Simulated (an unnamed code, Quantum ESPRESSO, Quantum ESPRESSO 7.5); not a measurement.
# Evanescent states of CdS, zinc blende type, lattice constant set to 5.85 Å

How good a tunnel barrier is CdS, zinc blende type, lattice constant set to 5.85 Å?

Main program and level: Quantum ESPRESSO 7.5; plane-wave DFT, LDA, GBRV ultrasoft pseudopotentials (cross-check by the unnamed code with PAW datasets).

## 1. The structure

Symmetry: F-43m, No. 216, cubic system. Conventional cell: a = 5.850 Å, b = 5.850 Å, c = 5.850 Å, α = 90.00°, β = 90.00°, γ = 90.00°. Cd has 4 S at 2.53 Å nearest. Nearest to S lie 4 Cd at 2.53 Å. Farther neighbours and most contacts between anions are not listed.

## 2. Ground state

pwcond needs a cell whose third axis lies along the current and stands perpendicular to the other two.

Input file scf.in:

```
&control
  prefix = 'scf'
  outdir = './out'
  pseudo_dir = './pseudo'
  calculation = 'scf'
  tprnfor = .true.
/
&system
  ibrav = 0
  nat = 4
  ntyp = 2
  ecutwfc = 40
  ecutrho = 200
  occupations = 'fixed'
  nbnd = 22
/
&electrons
  conv_thr = 1e-09
  mixing_beta = 0.6
  electron_maxstep = 120
/
ATOMIC_SPECIES
  Cd  112.4140  cd_lda_v1.uspp.F.UPF
  S   32.0600  s_lda_v1.4.uspp.F.UPF
CELL_PARAMETERS angstrom
  4.13657466994130 0.00000000000000 0.00000000000000
  0.00000000000000 4.13657466994130 0.00000000000000
  0.00000000000000 0.00000000000000 5.85000000000000
ATOMIC_POSITIONS crystal
  Cd  0.000000000000 0.000000000000 0.000000000000
  S   0.500000000000 0.000000000000 0.250000000000
  Cd  0.500000000000 0.500000000000 0.500000000000
  S   0.000000000000 0.500000000000 0.750000000000
K_POINTS automatic
  6 6 6 0 0 0
```

On the command line:

```sh
OMP_NUM_THREADS=1 mpirun -n 2 pw.x -nk 2 -in scf.in > scf.out
```

The program printed:

```text
Program PWSCF v.7.5 starts
[citation notice left out]

     Parallel version (MPI & OpenMP), running on       2 processor cores
     Number of MPI processes:                 2
     Threads/MPI process:                     1

     MPI processes distributed on     1 nodes
[...]
Current dimensions of program PWSCF are:
     Max number of different atomic species (ntypx) = 10
     Max number of k-points (npk) =  40000
     Max angular momentum in pseudopotentials (lmaxx) =  4
     Found identity + ( -0.5000 -0.5000 -0.5000) symmetry
     This is a supercell, fractional translations are disabled
     Message from routine setup:
     using ibrav=0 with symmetry is DISCOURAGED, use correct ibrav instead

     K-points division:     npool     =       2
     Subspace diagonalization in iterative solution of the eigenvalue problem:
     a serial algorithm will be used

     G-vector sticks info
     --------------------
     sticks:   dense  smooth     PW     G-vecs:    dense   smooth      PW
     Sum         973     777    241                32341    23149    3841

     Using Slab Decomposition

     bravais-lattice index     =            0
     lattice parameter (alat)  =       7.8170  a.u.
     unit-cell volume          =     675.5138 (a.u.)^3
     number of atoms/cell      =            4
     number of atomic types    =            2
     number of electrons       =        36.00
     number of Kohn-Sham states=           22
     kinetic-energy cutoff     =      40.0000  Ry
     charge density cutoff     =     200.0000  Ry
     scf convergence threshold =      1.0E-09
     mixing beta               =       0.6000
     number of iterations used =            8  plain     mixing
     Exchange-correlation=  SLA  PZ   NOGX NOGC
                           (   1   1   0   0   0   0   0)

     celldm(1)=   7.816993  celldm(2)=   0.000000  celldm(3)=   0.000000
     celldm(4)=   0.000000  celldm(5)=   0.000000  celldm(6)=   0.000000

     crystal axes: (cart. coord. in units of alat)
               a(1) = (   1.000000   0.000000   0.000000 )
               a(2) = (   0.000000   1.000000   0.000000 )
               a(3) = (   0.000000   0.000000   1.414214 )

     reciprocal axes: (cart. coord. in units 2 pi/alat)
               b(1) = (  1.000000  0.000000  0.000000 )
               b(2) = (  0.000000  1.000000  0.000000 )
               b(3) = (  0.000000  0.000000  0.707107 )

     PseudoPot. # 1 for Cd read from file:
     ./pseudo/cd_lda_v1.uspp.F.UPF
     Pseudo is Ultrasoft + core correction, Zval = 12.0
     Generated by new atomic code, or converted to UPF format
     Using radial grid of  889 points,  6 beta functions with:
                l(1) =   0
                l(2) =   0
                l(3) =   1
                l(4) =   1
                l(5) =   2
                l(6) =   2
     Q(r) pseudized with  6 coefficients,  rinner =    1.000   1.000   1.000
                                                       1.000   1.000

     PseudoPot. # 2 for S  read from file:
     ./pseudo/s_lda_v1.4.uspp.F.UPF
     Pseudo is Ultrasoft + core correction, Zval =  6.0
     Generated by new atomic code, or converted to UPF format
     Using radial grid of  907 points,  6 beta functions with:
                l(1) =   0
                l(2) =   0
                l(3) =   1
                l(4) =   1
                l(5) =   2
                l(6) =   2
     Q(r) pseudized with  8 coefficients,  rinner =    1.300   1.300   1.300
                                                       1.300   1.300

     atomic species   valence    mass     pseudopotential
     Cd               12.00   112.41400     Cd( 1.00)
     S                 6.00    32.06000     S ( 1.00)

      8 Sym. Ops. (no inversion) found

   Cartesian axes

     site n.     atom                  positions (alat units)
         1        Cd     tau(   1) = (   0.0000000   0.0000000   0.0000000  )
         2        S      tau(   2) = (   0.5000000   0.0000000   0.3535534  )
         3        Cd     tau(   3) = (   0.5000000   0.5000000   0.7071068  )
         4        S      tau(   4) = (   0.0000000   0.5000000   1.0606602  )

     number of k points=    40
                       cart. coord. in units 2pi/alat
        k(    1) = (   0.0000000   0.0000000   0.0000000), wk =   0.0092593
        k(    2) = (   0.0000000   0.0000000   0.1178511), wk =   0.0185185
        k(    3) = (   0.0000000   0.0000000   0.2357023), wk =   0.0185185
        k(    4) = (   0.0000000   0.0000000  -0.3535534), wk =   0.0092593
        k(    5) = (   0.0000000   0.1666667   0.0000000), wk =   0.0370370
        k(    6) = (   0.0000000   0.1666667   0.1178511), wk =   0.0740741
        k(    7) = (   0.0000000   0.1666667   0.2357023), wk =   0.0740741
        k(    8) = (   0.0000000   0.1666667  -0.3535534), wk =   0.0370370
        k(    9) = (   0.0000000   0.3333333   0.0000000), wk =   0.0370370
        k(   10) = (   0.0000000   0.3333333   0.1178511), wk =   0.0740741
[...]
k(   40) = (  -0.5000000  -0.5000000  -0.3535534), wk =   0.0092593

     Dense  grid:    32341 G-vectors     FFT dimensions: (  36,  36,  50)

     Smooth grid:    23149 G-vectors     FFT dimensions: (  32,  32,  45)

     Estimated max dynamical RAM per process >      91.74 MB

     Estimated total dynamical RAM >     175.58 MB

     Check: negative core charge=   -0.000002

     Initial potential from superposition of free atoms

     starting charge      34.9999, renormalised to      36.0000

     negative rho (up, down):  3.907E-02 0.000E+00
     Starting wfcs are   26 randomized atomic wfcs

     total cpu time spent up to now is        1.6 secs

     per-process dynamical memory:    47.6 Mb

     Self-consistent Calculation

     iteration #  1     ecut=    40.00 Ry     beta= 0.60
     Davidson diagonalization with overlap
     ethr =  1.00E-02,  avg # of iterations =  2.6

     Threshold (ethr) on eigenvalues was too large:
     Diagonalizing with lowered threshold

     Davidson diagonalization with overlap
     ethr =  5.47E-04,  avg # of iterations =  2.0

     negative rho (up, down):  3.782E-02 0.000E+00

     total cpu time spent up to now is        4.1 secs

     total energy              =    -277.31566814 Ry
     estimated scf accuracy    <       0.20110341 Ry

     iteration #  2     ecut=    40.00 Ry     beta= 0.60
[...]
negative rho (up, down):  3.862E-02 0.000E+00

[...]
total energy              =    -277.38292201 Ry
     estimated scf accuracy    <       0.05377973 Ry

     iteration #  3     ecut=    40.00 Ry     beta= 0.60
[...]
negative rho (up, down):  3.894E-02 0.000E+00

[...]
total energy              =    -277.39210934 Ry
     estimated scf accuracy    <       0.00148097 Ry

     iteration #  4     ecut=    40.00 Ry     beta= 0.60
[...]
negative rho (up, down):  3.895E-02 0.000E+00

[...]
total energy              =    -277.39260823 Ry
     estimated scf accuracy    <       0.00030080 Ry

     iteration #  5     ecut=    40.00 Ry     beta= 0.60
[...]
negative rho (up, down):  3.901E-02 0.000E+00

[...]
total energy              =    -277.39270349 Ry
     estimated scf accuracy    <       0.00002091 Ry

     iteration #  6     ecut=    40.00 Ry     beta= 0.60
[...]
negative rho (up, down):  3.904E-02 0.000E+00

[...]
total energy              =    -277.39272407 Ry
     estimated scf accuracy    <       0.00001556 Ry

     iteration #  7     ecut=    40.00 Ry     beta= 0.60
[...]
negative rho (up, down):  3.904E-02 0.000E+00

[...]
total energy              =    -277.39272830 Ry
     estimated scf accuracy    <       0.00000007 Ry

     iteration #  8     ecut=    40.00 Ry     beta= 0.60
[...]
c_bands:  3 eigenvalues not converged
     c_bands:  2 eigenvalues not converged
     c_bands:  1 eigenvalues not converged
     c_bands:  1 eigenvalues not converged
     c_bands:  1 eigenvalues not converged
[...]
negative rho (up, down):  3.905E-02 0.000E+00

[...]
total energy              =    -277.39272889 Ry
     estimated scf accuracy    <       0.00000114 Ry

     iteration #  9     ecut=    40.00 Ry     beta= 0.60
[...]
negative rho (up, down):  3.905E-02 0.000E+00

[...]
total energy              =    -277.39272909 Ry
     estimated scf accuracy    <       0.00000001 Ry

     iteration # 10     ecut=    40.00 Ry     beta= 0.60
[...]
negative rho (up, down):  3.905E-02 0.000E+00

[...]
End of self-consistent calculation

          k = 0.0000 0.0000 0.0000 (  2887 PWs)   bands (ev):

    -7.1108  -6.5286  -2.4780  -2.4779  -2.4779  -2.2736  -2.1306  -2.1306
    -2.0017  -2.0016  -1.9140  -1.5666   1.1888   3.3180   3.3180   5.2360
     5.2365   5.2365   6.0488   8.5521   9.3651  11.5399

          k = 0.0000 0.0000 0.1179 (  2878 PWs)   bands (ev):

    -7.0716  -6.5666  -2.4608  -2.4581  -2.4581  -2.2671  -2.1581  -2.1581
    -2.0095  -1.9958  -1.9199  -1.6847   1.4406   3.4295   3.4295   4.5742
     5.0792   5.0792   6.7633   8.6453   9.3975  11.1892

          k = 0.0000 0.0000 0.2357 (  2886 PWs)   bands (ev):

    -6.9643  -6.6717  -2.4049  -2.4020  -2.4020  -2.2634  -2.2297  -2.2297
    -2.0270  -1.9799  -1.9361  -1.9018   2.0544   3.6865   3.7412   3.7412
     4.6811   4.6811   7.7546   8.8284   9.4659  10.4773

          k = 0.0000 0.0000-0.3536 (  2854 PWs)   bands (ev):

    -6.8174  -6.8174  -2.3196  -2.3196  -2.3195  -2.3195  -2.3159  -2.3159
    -2.0210  -2.0210  -1.9579  -1.9579   2.8344   2.8344   4.1907   4.1907
     4.1907   4.1907   8.5701   8.5701   9.8099   9.8099

          k = 0.0000 0.1667 0.0000 (  2882 PWs)   bands (ev):

    -7.0349  -6.5318  -2.4557  -2.4428  -2.4221  -2.2720  -2.1565  -2.1252
    -2.0097  -1.9960  -1.9357  -1.4772   1.2023   2.8837   3.4839   4.0750
     4.9132   5.1575   7.0918   8.9902   9.9150  11.1688

          k = 0.0000 0.1667 0.1179 (  2875 PWs)   bands (ev):

    -7.0006  -6.5643  -2.4404  -2.4404  -2.3832  -2.2764  -2.1844  -2.1374
    -2.0024  -2.0023  -1.9356  -1.5816   1.3539   3.0708   3.5828   3.6470
     5.0253   5.0256   7.2710   9.0589   9.9307  11.1788

[...]
highest occupied, lowest unoccupied level (ev):     5.2365    6.0488

!    total energy              =    -277.39272909 Ry
     estimated scf accuracy    <          9.2E-10 Ry

     The total energy is the sum of the following terms:
     one-electron contribution =     -77.67824827 Ry
     hartree contribution      =      65.24035737 Ry
     xc contribution           =     -94.75806790 Ry
     ewald contribution        =    -170.19677028 Ry

     convergence has been achieved in  10 iterations

     negative rho (up, down):  3.905E-02 0.000E+00

     Forces acting on atoms (cartesian axes, Ry/au):

     atom    1 type  1   force =     0.00000000    0.00000000    0.00000000
     atom    2 type  2   force =     0.00000000    0.00000000   -0.00000017
     atom    3 type  1   force =     0.00000000    0.00000000    0.00000000
     atom    4 type  2   force =     0.00000000    0.00000000    0.00000017

     Total force =     0.000000     Total SCF correction =     0.000007
     SCF correction compared to forces is large: reduce conv_thr to get better values

[...]
=------------------------------------------------------------------------------=
   JOB DONE.
=------------------------------------------------------------------------------=
```

Wall time 24 s (2 MPI ranks of Intel Xeon Platinum 8488C (Sapphire Rapids), shared host); peak memory 0.24 GiB; 47 s of CPU time.

This step gave:

| Property | Result |
| --- | --- |
| free energy | -3774.1203 eV |
| valence top, on the run's zero | 5.237 eV |
| conduction bottom, on the run's zero | 6.049 eV |
| gap by band count | 0.8122 eV |

The program's own clock; routines nest. Time by routine:

| routine | wall time (s) | calls |
| --- | --- | --- |
| PWSCF | 22.88 | 1 |
| electrons | 20.93 | 1 |
| c_bands | 16.98 | 11 |
| cegterg | 14.55 | 220 |
| h_psi | 9.61 | 1307 |
| vloc_psi | 7.18 | 1307 |
| fftw | 6.6 | 41720 |
| sum_band | 2.85 | 11 |
| calbec | 1.62 | 1607 |
| init_run | 1.42 | 1 |
| h_psi:calbec | 1.25 | 1307 |
| newd | 1.12 | 11 |
| add_vuspsi | 1.03 | 1307 |
| s_psi | 1.01 | 1307 |

The run needed 10 iterations to bring the estimated error under 1e-09 Ry.

(Continued in part 2 of 4.)

[Logs are printed without paths, hosts, clocks, repeated set-up lines and the standing remarks that a program may print on its own settings, such as how far it seeks lower states.]

[Hosts, paths, dates, database ids (printed as entryN), source tags and the programs' standing remarks are cut or masked in the printed files.]

[Maps of the electrostatic potential energy from the unnamed code leave out the sawtooth potential of an applied field or a dipole correction, so their vacuum need not be flat; planar profiles and work functions include it.]
